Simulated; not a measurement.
**Heating and cooling a random packing of Al$_{2}$O$_{3}$**

A packing of 20 atoms, thrown in at random and pushed apart as soft spheres with like charges further apart (8 Al, 12 O) went through Langevin stages in a fixed cell of 10.40 Å³/atom, at one k point, without spin and with a Fermi–Dirac width of kT (0.05 eV at least). Theory: DFT PBE, scalar-relativistic, plane waves, PAW.

```
thermostat (K) duration (fs) friction (1/fs) cutoff (eV) mean T (K) mean P (GPa) mean square displacement (Å²)
          3400             48            0.030          320        5043          19.5                           0.49
          3400            800            0.005          420        3484          10.0                           3.43
          2450            480            0.005          420        3145           4.6                           1.82
          1360            400            0.015          420        1654          -5.0                           0.28
           300            200            0.015          420         392         -12.3                           0.05
```

Means run over the second half of a stage; pressure includes the kinetic part; displacements count from the stage's start, the atoms' common shift taken off.

Cell and atoms were then relaxed on coarser meshes and computed once more: Cutoff 420 eV; k points 4×3×3 on the computed 20-atom cell (Γ-centred); Gaussian smearing, width 0.02 eV; no spin polarisation.

Task: What structure is left?

Result: One draw of many: 9.50 Å³/atom with a gap on the mesh of 4.60 eV, 2.93 eV/atom below the elements' standard states (static lattices, no corrections for gases) (a packing that fell into a crystal (Cc at 0.1 Å)).

Counting as bonded all pairs within 1.2 times the summed covalent radii, but none from a metal cation to another cation:

| atom → neighbour | mean count | mean length (Å) | spread (Å) |
| --- | --- | --- | --- |
| Al → O | 5.25 | 1.90 | 0.11 |
| O → Al | 3.50 | 1.90 | 0.11 |

Angles between all pairs of such bonds at an atom (mean ± spread): 106 ± 29° at Al, 112 ± 21° at O.

```xyz
20
Lattice="4.9902 0.2676 -0.2625 0.2814 6.1929 -0.3277 -0.2857 -0.3219 6.1910" Properties=species:S:1:pos:R:3 pbc="T T T"
Al    3.6784    5.5024   -0.1629
Al    0.9011    0.2000    1.3188
Al    4.5236    2.6902    0.4538
Al    2.0266    5.7788    3.8031
Al    1.5573    2.7227    4.7932
Al    2.0169    3.5589    1.7129
Al    4.0533    1.7022    3.5087
Al    4.5115    4.7830    2.6709
O     1.2672    3.9225    3.4657
O     3.7627    3.0291    2.3085
O     2.6470    5.4035    1.8509
O     3.6749    5.0258    4.2315
O     2.4149    1.3472    4.0561
O     4.1815    0.8974    0.5285
O     2.8778    3.5640   -0.0262
O     1.1815    1.9970    1.4715
O    -0.0810    2.1739    5.1466
O     1.6830    5.7061    5.5956
O     0.1522    4.3763    1.0900
O     0.0997    0.0631    3.2548
```

An odd mesh misses points on the zone edge, so a gap read on it can be too wide.

This form isn't the usual stable structure of the compound.

Cost: 6 runs of about 20 core-minutes in all (earlier runs that led there not counted), on Intel Xeon Processor @ 2.70GHz (shared hosts).